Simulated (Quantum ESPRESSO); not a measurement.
# CdS (Hawleyite): modes at Γ and the response to a field

Which modes does CdS (Hawleyite) have at the zone centre?

Calculated with Quantum ESPRESSO 7.5; DFT LDA, scalar-relativistic, plane waves, GBRV ultrasoft pseudopotentials.

## 1. Starting point

The structure is cubic, space group F-43m (No. 216). The conventional cell has a = 5.833 Å, b = 5.833 Å, c = 5.833 Å, α = 90.00°, β = 90.00°, γ = 90.00°. Nearest to Cd lie 4 S at 2.53 Å. Nearest to S lie 4 Cd at 2.53 Å. Farther neighbours and most contacts between anions are not listed.

Structure file:

```cif
data_structure
_symmetry_space_group_name_H-M 'F-43m'
_symmetry_Int_Tables_number 216
_cell_length_a 5.8330
_cell_length_b 5.8330
_cell_length_c 5.8330
_cell_angle_alpha 90.000
_cell_angle_beta 90.000
_cell_angle_gamma 90.000
_cell_volume 198.46
loop_
_atom_site_label
_atom_site_type_symbol
_atom_site_symmetry_multiplicity
_atom_site_Wyckoff_symbol
_atom_site_fract_x
_atom_site_fract_y
_atom_site_fract_z
_atom_site_occupancy
Cd1 Cd 4 a 0.00000 0.00000 0.00000 1
S1 S 4 d 0.25000 0.25000 0.75000 1
```

## 2. A probe with smearing

A cheap run with smearing and empty bands tells whether the crystal has a gap, which decides between fixed occupations and smearing later on.

probe.in

```
 &control
    calculation='scf',
    prefix='x',
    outdir='./tmp',
    pseudo_dir='./pseudo',
    tprnfor=.true.,
    tstress=.true.,
    verbosity='high',
 /
 &system
    ibrav=2,
    celldm(1)=11.02277248,
    nat=2,
    ntyp=2,
    ecutwfc=50.0,
    ecutrho=400.0,
    occupations='smearing',
    smearing='gaussian',
    degauss=0.01,
 /
 &electrons
    conv_thr=1.0d-07,
    mixing_beta=0.7,
    electron_maxstep=100,
 /
ATOMIC_SPECIES
 Cd    112.4140  Cd.upf
 S      32.0600  S.upf
ATOMIC_POSITIONS crystal
 Cd     0.000000000   0.000000000   0.000000000
 S      0.250000000   0.250000000   0.250000000
K_POINTS automatic
 6 6 6 0 0 0
```

Launch:

```sh
OMP_NUM_THREADS=1 mpirun -n 4 pw.x -nk 4 -in probe.in > probe.out
```

What it wrote:

```text
[banners, grids, parts of the stress and lines that vanish by symmetry left out]
Program PWSCF v.7.5
     bravais-lattice index     =            2
     lattice parameter (alat)  =      11.0228  a.u.
[...]
kinetic-energy cutoff     =      50.0000  Ry
     charge density cutoff     =     400.0000  Ry
     scf convergence threshold =      1.0E-07
[...]
Exchange-correlation=  SLA  PZ   NOGX NOGC
                           (   1   1   0   0   0   0   0)
[...]
24 Sym. Ops. (no inversion) found
[...]
(     0          1          0      )
                  (     0          0          1      )
[...]
(  0.0000000  1.0000000  0.0000000 )
                  (  0.0000000  0.0000000  1.0000000 )
[...]
(     1          0         -1      )
                  (     0          0         -1      )
[...]
(  0.0000000  1.0000000  0.0000000 )
[...]
(    -1          0          1      )
                  (    -1          0          0      )
[...]
(  0.0000000  0.0000000  1.0000000 )
                  (  0.0000000 -1.0000000  0.0000000 )
[...]
number of k points=    16  Gaussian smearing, width (Ry)=  0.0100
[...]
End of self-consistent calculation
[...]
the Fermi energy is     5.7777 ev
!    total energy              =    -138.69755146 Ry
[...]
convergence has been achieved in   7 iterations
[...]
atom    1 type  1   force =     0.00000000    0.00000000    0.00000000
     atom    2 type  2   force =     0.00000000    0.00000000    0.00000000
[...]
Total force =     0.000000     Total SCF correction =     0.000000
[...]
total   stress  (Ry/bohr**3)                   (kbar)     P=      -24.64
[...]
XML data file, charge density, pseudopotentials, collected wavefunctions

   JOB DONE.
```

The job ended after 3.6 s (4 MPI ranks of Intel Xeon Gold 6455B (Sapphire Rapids), shared host).

Read from the output:

```yaml
volume_per_atom: 24.81 Å³
pressure: -2.464 GPa
gap_on_the_k_mesh: 0.8287 eV
```

A gap of 0.83 eV opens on this mesh, so the crystal is taken as an insulator; the start stands at -2.5 GPa.

## 3. Relaxation

The relaxation runs at a cutoff a fifth above that of the response, since stress converges more slowly with the basis than frequencies do. Forces and stress are brought to rest with tight thresholds.

relax.in

```
 &control
    calculation='vc-relax',
    prefix='x',
    outdir='./tmp',
    pseudo_dir='./pseudo',
    tprnfor=.true.,
    tstress=.true.,
    forc_conv_thr=2.0d-05,
    etot_conv_thr=1.0d-07,
    nstep=40,
 /
 &system
    ibrav=2,
    celldm(1)=11.02277248,
    nat=2,
    ntyp=2,
    ecutwfc=60,
    ecutrho=480.0,
    occupations='fixed',
    nbnd=11,
 /
 &electrons
    conv_thr=1.0d-11,
    mixing_beta=0.7,
    electron_maxstep=100,
 /
 &ions
 /
 &cell
    press_conv_thr=0.2,
 /
ATOMIC_SPECIES
 Cd    112.4140  Cd.upf
 S      32.0600  S.upf
ATOMIC_POSITIONS crystal
 Cd     0.000000000   0.000000000   0.000000000
 S      0.250000000   0.250000000   0.250000000
K_POINTS automatic
 8 8 8 0 0 0
```

Launch:

```sh
OMP_NUM_THREADS=1 mpirun -n 4 pw.x -nk 4 -in relax.in > relax.out
```

What it wrote:

```text
[banners, grids, parts of the stress and lines that vanish by symmetry left out]
[banner, memory and clock lines left out]
Program PWSCF v.7.5

[...]
kinetic-energy cutoff     =      60.0000  Ry
     charge density cutoff     =     480.0000  Ry
     scf convergence threshold =      1.0E-11
[...]
energy convergence thresh.=      1.0E-07
     force convergence thresh. =      2.0E-05
     press convergence thresh. =      2.0E-01
     Exchange-correlation=  SLA  PZ   NOGX NOGC
                           (   1   1   0   0   0   0   0)
[...]
24 Sym. Ops. (no inversion) found
[...]
number of k points=    29
[...]
c_bands:  2 eigenvalues not converged
[...]
End of self-consistent calculation
[...]
highest occupied, lowest unoccupied level (ev):     5.3479    6.1799
!    total energy              =    -138.70184968 Ry
[...]
convergence has been achieved in  10 iterations
[...]
atom    1 type  1   force =     0.00000000    0.00000000    0.00000000
     atom    2 type  2   force =     0.00000000    0.00000000    0.00000000
     Total force =     0.000000     Total SCF correction =     0.000000
[...]
total   stress  (Ry/bohr**3)                   (kbar)     P=      -27.88
[...]
number of bfgs steps    =   0
[...]
CELL_PARAMETERS (alat= 11.02277248)
[...]
ATOMIC_POSITIONS (crystal)
Cd               0.0000000000        0.0000000000       -0.0000000000
S                0.2500000000        0.2500000000        0.2500000000
[...]
New effective cutoffs (rho, wfc):  484.16   60.56
[...]
End of self-consistent calculation
[...]
highest occupied, lowest unoccupied level (ev):     5.5344    6.3956
!    total energy              =    -138.70260394 Ry
[...]
convergence has been achieved in   7 iterations
[...]
atom    1 type  1   force =    -0.00000000    0.00000000   -0.00000000
     atom    2 type  2   force =     0.00000000    0.00000000   -0.00000000
     Total force =     0.000000     Total SCF correction =     0.000000
[...]
total   stress  (Ry/bohr**3)                   (kbar)     P=      -19.14
[...]
number of bfgs steps    =   1
[...]
CELL_PARAMETERS (alat= 11.02277248)
[...]
ATOMIC_POSITIONS (crystal)
Cd              -0.0000000000        0.0000000000        0.0000000000
S                0.2500000000        0.2500000000        0.2500000000
[...]
New effective cutoffs (rho, wfc):  491.15   61.44
[...]
End of self-consistent calculation
[...]
highest occupied, lowest unoccupied level (ev):     5.8223    6.7270
!    total energy              =    -138.70317661 Ry
[...]
convergence has been achieved in  10 iterations
[...]
atom    1 type  1   force =    -0.00000000    0.00000000   -0.00000000
     atom    2 type  2   force =     0.00000000    0.00000000   -0.00000000
     Total force =     0.000000     Total SCF correction =     0.000000
[...]
total   stress  (Ry/bohr**3)                   (kbar)     P=       -4.71
[...]
number of bfgs steps    =   2
[...]
CELL_PARAMETERS (alat= 11.02277248)
[...]
ATOMIC_POSITIONS (crystal)
[...]
New effective cutoffs (rho, wfc):  493.43   61.72
[...]
End of self-consistent calculation
[...]
highest occupied, lowest unoccupied level (ev):     5.9167    6.8352
!    total energy              =    -138.70321065 Ry
[...]
convergence has been achieved in   8 iterations
[...]
atom    1 type  1   force =     0.00000000    0.00000000    0.00000000
     atom    2 type  2   force =     0.00000000    0.00000000    0.00000000
     Total force =     0.000000     Total SCF correction =     0.000000
[...]
total   stress  (Ry/bohr**3)                   (kbar)     P=        0.26
[...]
number of bfgs steps    =   3
[...]
CELL_PARAMETERS (alat= 11.02277248)
[...]
ATOMIC_POSITIONS (crystal)
[...]
New effective cutoffs (rho, wfc):  493.31   61.71
[...]
End of self-consistent calculation
[...]
highest occupied, lowest unoccupied level (ev):     5.9118    6.8296
!    total energy              =    -138.70321074 Ry
[...]
convergence has been achieved in   5 iterations
[...]
atom    1 type  1   force =     0.00000000    0.00000000    0.00000000
     atom    2 type  2   force =    -0.00000000   -0.00000000    0.00000000
     Total force =     0.000000     Total SCF correction =     0.000000
[...]
total   stress  (Ry/bohr**3)                   (kbar)     P=       -0.00
[...]
bfgs converged in   5 scf cycles and   4 bfgs steps
[...]
End of BFGS Geometry Optimization
     Final enthalpy           =    -138.7032107445 Ry
     File ./tmp/x.bfgs deleted, as requested
[...]
CELL_PARAMETERS (alat= 11.02277248)
[...]
ATOMIC_POSITIONS (crystal)
Cd              -0.0000000000       -0.0000000000        0.0000000000
S                0.2500000000        0.2500000000        0.2500000000
[...]
Final scf calculation at the relaxed structure.
[...]
kinetic-energy cutoff     =      60.0000  Ry
     charge density cutoff     =     480.0000  Ry
     scf convergence threshold =      1.0E-13
[...]
press convergence thresh. =      2.0E-01
     Exchange-correlation=  SLA  PZ   NOGX NOGC
                           (   1   1   0   0   0   0   0)
[...]
24 Sym. Ops. (no inversion) found
[...]
number of k points=    29
[...]
c_bands:  1 eigenvalues not converged
     c_bands:  1 eigenvalues not converged
     c_bands:  1 eigenvalues not converged
[...]
End of self-consistent calculation
[...]
highest occupied, lowest unoccupied level (ev):     5.9119    6.8296
!    total energy              =    -138.70260554 Ry
[...]
convergence has been achieved in  22 iterations
[...]
atom    1 type  1   force =     0.00000000    0.00000000    0.00000000
     atom    2 type  2   force =     0.00000000    0.00000000   -0.00000000
     Total force =     0.000000     Total SCF correction =     0.000000
[...]
total   stress  (Ry/bohr**3)                   (kbar)     P=       -1.00
[...]
XML data file, charge density, pseudopotentials, collected wavefunctions
```

Wall time 34 s (4 MPI ranks); 2.2 min of CPU time.

Relaxation path:

```csv
step,energy less that of the first step (eV),largest force (eV/Å),pressure (GPa),volume (Å³)
1,0.0000,0.0000,-2.79,49.62
2,-0.0103,0.0000,-1.91,48.91
3,-0.0181,0.0000,-0.47,47.87
4,-0.0185,0.0000,0.03,47.54
5,-0.0185,0.0000,0.00,47.56
6,-0.0103,0.0000,-0.10,47.56
```

```csv
"conventional cell, symmetrised",before,after,change
a (Å),5.833,5.751,-1.4 %
b (Å),5.833,5.751,-1.4 %
c (Å),5.833,5.751,-1.4 %
volume (Å³/atom),24.81,23.78,-4.1 %
```

Final coordinates:

```
CELL_PARAMETERS angstrom
-2.87565 0.00000 2.87565
0.00000 2.87565 2.87565
-2.87565 2.87565 0.00000
ATOMIC_POSITIONS crystal
Cd 0.00000 0.00000 0.00000
S 0.25000 0.25000 0.25000
```

The last row of the table of steps is pw.x's closing run on a basis chosen anew for the final cell, so its energy can jump.

This step gave:

```yaml
volume_per_atom: 23.78 Å³
pressure: -0.1000 GPa
gap_on_the_k_mesh: 0.9177 eV
```

The volume changes by -4.1 % from the cell with which this run began.

## 4. Relaxing the cell and atoms

A variable-cell run keeps the plane waves of its start, so its end shows a stress on a fresh basis; a second run from that cell removes it.

Changes to relax.in since step 3:

```diff
@@ -13,3 +13,3 @@
     ibrav=2,
-    celldm(1)=11.02277248,
+    celldm(1)=10.86836365,
     nat=2,
```

What it wrote:

```text
[banners, grids, parts of the stress and lines that vanish by symmetry left out]
[banner, memory and clock lines left out]
Program PWSCF v.7.5

[...]
kinetic-energy cutoff     =      60.0000  Ry
     charge density cutoff     =     480.0000  Ry
     scf convergence threshold =      1.0E-11
[...]
energy convergence thresh.=      1.0E-07
     force convergence thresh. =      2.0E-05
     press convergence thresh. =      2.0E-01
     Exchange-correlation=  SLA  PZ   NOGX NOGC
                           (   1   1   0   0   0   0   0)
[...]
24 Sym. Ops. (no inversion) found
[...]
number of k points=    29
[...]
End of self-consistent calculation
[...]
highest occupied, lowest unoccupied level (ev):     5.9118    6.8296
!    total energy              =    -138.70260554 Ry
[...]
convergence has been achieved in  11 iterations
[...]
atom    1 type  1   force =    -0.00000000    0.00000000   -0.00000000
     atom    2 type  2   force =     0.00000000    0.00000000    0.00000000
     Total force =     0.000000     Total SCF correction =     0.000000
[...]
total   stress  (Ry/bohr**3)                   (kbar)     P=       -1.01
[...]
number of bfgs steps    =   0
[...]
CELL_PARAMETERS (alat= 10.86836365)
[...]
ATOMIC_POSITIONS (crystal)
Cd               0.0000000000       -0.0000000000        0.0000000000
S                0.2500000000        0.2500000000        0.2500000000
[...]
New effective cutoffs (rho, wfc):  479.77   60.01
[...]
End of self-consistent calculation
[...]
highest occupied, lowest unoccupied level (ev):     5.9189    6.8376
!    total energy              =    -138.70260646 Ry
[...]
convergence has been achieved in   4 iterations
[...]
atom    1 type  1   force =    -0.00000000    0.00000000   -0.00000000
     atom    2 type  2   force =     0.00000000    0.00000000    0.00000000
     Total force =     0.000000     Total SCF correction =     0.000000
[...]
total   stress  (Ry/bohr**3)                   (kbar)     P=       -0.65
[...]
number of bfgs steps    =   1
[...]
CELL_PARAMETERS (alat= 10.86836365)
[...]
ATOMIC_POSITIONS (crystal)
Cd              -0.0000000000       -0.0000000000        0.0000000000
S                0.2500000000        0.2500000000        0.2500000000
[...]
New effective cutoffs (rho, wfc):  480.02   60.04
[...]
End of self-consistent calculation
[...]
highest occupied, lowest unoccupied level (ev):     5.9295    6.8497
!    total energy              =    -138.70260705 Ry
[...]
convergence has been achieved in   7 iterations
[...]
atom    1 type  1   force =    -0.00000000   -0.00000000   -0.00000000
     atom    2 type  2   force =     0.00000000    0.00000000    0.00000000
     Total force =     0.000000     Total SCF correction =     0.000000
[...]
total   stress  (Ry/bohr**3)                   (kbar)     P=       -0.07
[...]
number of bfgs steps    =   2
[...]
CELL_PARAMETERS (alat= 10.86836365)
[...]
ATOMIC_POSITIONS (crystal)
Cd              -0.0000000000       -0.0000000000        0.0000000000
S                0.2500000000        0.2500000000        0.2500000000
[...]
New effective cutoffs (rho, wfc):  480.05   60.05
[...]
End of self-consistent calculation
[...]
highest occupied, lowest unoccupied level (ev):     5.9308    6.8512
!    total energy              =    -138.70260706 Ry
[...]
convergence has been achieved in   5 iterations
[...]
atom    1 type  1   force =    -0.00000000   -0.00000000   -0.00000000
     atom    2 type  2   force =     0.00000000    0.00000000    0.00000000
     Total force =     0.000000     Total SCF correction =     0.000000
[...]
total   stress  (Ry/bohr**3)                   (kbar)     P=       -0.00
[...]
bfgs converged in   4 scf cycles and   3 bfgs steps
[...]
End of BFGS Geometry Optimization
     Final enthalpy           =    -138.7026070595 Ry
     File ./tmp/x.bfgs deleted, as requested
[...]
CELL_PARAMETERS (alat= 10.86836365)
[...]
ATOMIC_POSITIONS (crystal)
Cd              -0.0000000000       -0.0000000000        0.0000000000
S                0.2500000000        0.2500000000        0.2500000000
[...]
Final scf calculation at the relaxed structure.
[...]
kinetic-energy cutoff     =      60.0000  Ry
     charge density cutoff     =     480.0000  Ry
     scf convergence threshold =      1.0E-13
[...]
press convergence thresh. =      2.0E-01
     Exchange-correlation=  SLA  PZ   NOGX NOGC
                           (   1   1   0   0   0   0   0)
[...]
24 Sym. Ops. (no inversion) found
[...]
number of k points=    29
[...]
c_bands:  1 eigenvalues not converged
     c_bands:  1 eigenvalues not converged
     c_bands:  1 eigenvalues not converged
[...]
c_bands:  5 eigenvalues not converged
[...]
End of self-consistent calculation
[...]
highest occupied, lowest unoccupied level (ev):     5.9308    6.8512
!    total energy              =    -138.70258552 Ry
[...]
convergence has been achieved in  19 iterations
[...]
atom    1 type  1   force =    -0.00000000   -0.00000000   -0.00000000
     atom    2 type  2   force =    -0.00000000    0.00000000    0.00000000
     Total force =     0.000000     Total SCF correction =     0.000000
[...]
total   stress  (Ry/bohr**3)                   (kbar)     P=       -0.03
[...]
XML data file, charge density, pseudopotentials, collected wavefunctions
```

It took 26 s on 4 MPI ranks.

Little changed from the start: no atom moved by 0.005 Å and no cell edge by 0.1 %.

The last row of the table of steps is pw.x's closing run on a basis chosen anew for the final cell, so its energy can jump.

This step gave:

| Property | Result |
| --- | --- |
| volume per atom | 23.75 Å³ |
| pressure | -0.003000 GPa |
| gap on the k-mesh | 0.9204 eV |

## 5. Self-consistent run for the response

The response is built on this ground state, so it is converged far tighter than an energy would need. With a gap, occupations are fixed, which also allows the response to an electric field.

scf.in

```
 &control
    calculation='scf',
    prefix='x',
    outdir='./tmp',
    pseudo_dir='./pseudo',
    tprnfor=.true.,
    tstress=.true.,
 /
 &system
    ibrav=2,
    celldm(1)=10.86335605,
    nat=2,
    ntyp=2,
    ecutwfc=50.0,
    ecutrho=400.0,
    occupations='fixed',
    nbnd=11,
 /
 &electrons
    conv_thr=1.0d-12,
    mixing_beta=0.7,
    electron_maxstep=100,
 /
ATOMIC_SPECIES
 Cd    112.4140  Cd.upf
 S      32.0600  S.upf
ATOMIC_POSITIONS crystal
 Cd     0.000000000   0.000000000   0.000000000
 S      0.250000000   0.250000000   0.250000000
K_POINTS automatic
 8 8 8 0 0 0
```

Launch:

```sh
OMP_NUM_THREADS=1 mpirun -n 4 pw.x -nk 4 -in scf.in > scf.out
```

What it wrote:

```text
[banners, grids, parts of the stress and lines that vanish by symmetry left out]
[banner, memory and clock lines left out]
Program PWSCF v.7.5

[...]
kinetic-energy cutoff     =      50.0000  Ry
     charge density cutoff     =     400.0000  Ry
     scf convergence threshold =      1.0E-12
[...]
Exchange-correlation=  SLA  PZ   NOGX NOGC
                           (   1   1   0   0   0   0   0)
[...]
24 Sym. Ops. (no inversion) found
[...]
number of k points=    29
[...]
c_bands:  1 eigenvalues not converged
[...]
End of self-consistent calculation
[...]
highest occupied, lowest unoccupied level (ev):     5.9312    6.8507
!    total energy              =    -138.69850011 Ry
[...]
convergence has been achieved in  13 iterations
[...]
atom    1 type  1   force =    -0.00000000    0.00000000   -0.00000000
     atom    2 type  2   force =     0.00000000    0.00000000   -0.00000000
     Total force =     0.000000     Total SCF correction =     0.000000
[...]
total   stress  (Ry/bohr**3)                   (kbar)     P=        2.93
[...]
XML data file, charge density, pseudopotentials, collected wavefunctions
```

The job ended after 5.7 s (4 MPI ranks; 22 s of CPU time).

This step gave:

- pressure: 0.2930 GPa
- gap on the k-mesh: 0.9195 eV

The cell stands at 0.29 GPa, close enough for stiff modes, while soft ones can move.

[end of part 1 of 4]

[Host names and launcher messages were left out of these logs when they were recorded.]

[Logs are printed without paths, hosts, clocks, repeated set-up lines and the standing remarks that a program may print on its own settings, such as how far it seeks lower states.]

[Hosts, paths, dates, database ids (printed as entryN), source tags and the programs' standing remarks are cut or masked in the printed files.]
